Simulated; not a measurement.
**What a trial cell of Sr3O relaxes into**

Computed with an electronic-structure code, DFT PBE, scalar-relativistic, plane waves, PAW. Cutoff 420 eV, Γ-centred k mesh, Gaussian smearing, no spin polarisation in the final step.

The start puts Sr3O on the anti-BiF3 (D0_3) structure type (Fm-3m, No. 225), with O in place of Bi, Sr in place of F, at a guessed volume.

```
Sr O
1.0
     0.00000    3.91817    3.91817
     3.91817    0.00000    3.91817
     3.91817    3.91817    0.00000
Sr O
3 1
Direct
  0.50000 0.50000 0.50000
  0.25000 0.25000 0.25000
  0.75000 0.75000 0.75000
  0.00000 0.00000 0.00000
```

Cell and atoms relax at zero pressure; the relaxation can't lower the symmetry of the start. After a coarse first stage the cell is made exact in the group found at 0.06 Å.

The zero of energy is the elements' standard structures at the same level (O₂ as a molecule); no fitted shifts are applied.

Task: Which crystal results?

Result: It keeps Fm-3m (No. 225). The result has the BiF3 (D0_3) structure. Conventional cell: a = 8.510 Å. Sr on Wyckoff site b (1 atom of the primitive cell) is coordinated by 8 Sr at 3.69 Å and 6 O at 4.26 Å; Sr on Wyckoff site c (2 atoms of the primitive cell) has 4 O at 3.69 Å, 4 Sr at 3.69 Å and 6 Sr at 4.26 Å; O has 8 Sr at 3.69 Å and 6 Sr at 4.26 Å.

```cif
data_structure
_symmetry_space_group_name_H-M 'Fm-3m'
_symmetry_Int_Tables_number 225
_cell_length_a 8.5102
_cell_length_b 8.5102
_cell_length_c 8.5102
_cell_angle_alpha 90.000
_cell_angle_beta 90.000
_cell_angle_gamma 90.000
_cell_volume 616.34
loop_
_atom_site_label
_atom_site_type_symbol
_atom_site_symmetry_multiplicity
_atom_site_Wyckoff_symbol
_atom_site_fract_x
_atom_site_fract_y
_atom_site_fract_z
_atom_site_occupancy
Sr1 Sr 4 b 0.50000 0.00000 0.00000 1
Sr2 Sr 8 c 0.25000 0.75000 0.75000 1
O1 O 4 a 0.00000 0.00000 0.00000 1
```

Task: What are its volume, energy, density and gap?

Result: The volume per atom is 38.52 Å³. The density is 3.01 g/cm³ and the energy over the elements is 0.27 eV/atom. The gap on the 10×10×10 mesh is 0 eV (a metal).

The final run used a 10×10×10 mesh on its 4-atom cell and 0.10 eV smearing. The k mesh leaves about 4 meV/atom of noise in metals. A structure relaxed within its symmetry needn't be a true minimum. The steps took about 50 core-seconds in all.

Cost: 3 runs of about 0.77 core-minutes in all, on Arm Neoverse V2 (shared hosts).